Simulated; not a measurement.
**CsCl-type ScPt: a workflow**

**The experiment.** The Crystallography Open Database holds a cell as deposited of cubic ScPt (space group Pm-3m), temperature not stated (1965): a = 3.268 Å, 17.45 Å³/atom.

Computed with an electronic-structure code (plane waves, PAW, 420 eV cutoff): PBE, scalar-relativistic, no spin polarisation, Γ-centred 10×10×10 mesh, 0.05 eV Gaussian smearing. The datasets are the program's generated set soft_2.

The start was a prototype's sites filled with these elements; the Crystallography Open Database holds the compound in this structure.

Starting cell, 1 % over the database's volume:

```
Sc Pt
1.0
     3.28086    0.00000    0.00000
     0.00000    3.28086    0.00000
     0.00000    0.00000    3.28086
Sc Pt
1 1
Cartesian
  0.0000 0.0000 0.0000
  1.6404 1.6404 1.6404
```

The runs in order:

```
run  level    k-mesh        kind  V (Å³/atom)  P (GPa)  E − E(final) (meV/atom)  gap on the mesh (eV)
  1    PBE  10×10×10  fixed cell        17.66      3.1                      3.7                 metal
  2    PBE  10×10×10  fixed cell        18.03      0.2                      0.0                 metal
  3    PBE  10×10×10  fixed cell        18.05      0.0                      0.0                 metal
```

The cell is relaxed to zero pressure at this level.

The final structure (symmetry read at 0.01 Å). The structure is cubic, space group Pm-3m (No. 221). Conventional cell: a = 3.305 Å, b = 3.305 Å, c = 3.305 Å, α = 90.00°, β = 90.00°, γ = 90.00°. Sc (site symmetry m-3m) has 8 Pt at 2.86 Å as nearest neighbours. Pt (site symmetry m-3m) is surrounded by 8 Sc at 2.86 Å. (Neighbours are counted to 15 % beyond the shortest distance.)

- At the final geometry the gap, band path included, is zero (metallic).
- The equation of state gives B0 = 137 GPa and B0′ = 4.5.
- Against the elements' standard states, run alike and uncorrected, the formation energy is -1.21 eV/atom.

**Reading the result.**

With 29 valence electrons in the calculation's cell and no magnetic order, the bands, two electrons each, can't all be full or empty: band theory demands a metal. (Only strong correlation, outside this picture, could make a Mott insulator of it.)

**Comparison.** The computed cell (3.305 Å, 18.05 Å³/atom) differs from the database's by +3.4 % in volume, about +1.1 % in length. PBE usually overestimates volumes by a few per cent. Spin–orbit coupling, left out, also moves the volume of such heavy elements' compounds.

These numbers lack spin–orbit coupling.

Cost: 11 of the runs behind this (PBE single point; inputs of 2 atoms) took 0.81 to 7.2 s of wall time each (median 0.85 s), on 2 threads of Arm Neoverse V2. Launch command: `dft run input.yaml --threads 2 --pin off --max-ram 2662MiB --backend cpu --events-out ev --progress --plain --runs-dir out`. The hosts were shared, so the times are rough. The program was a development build.
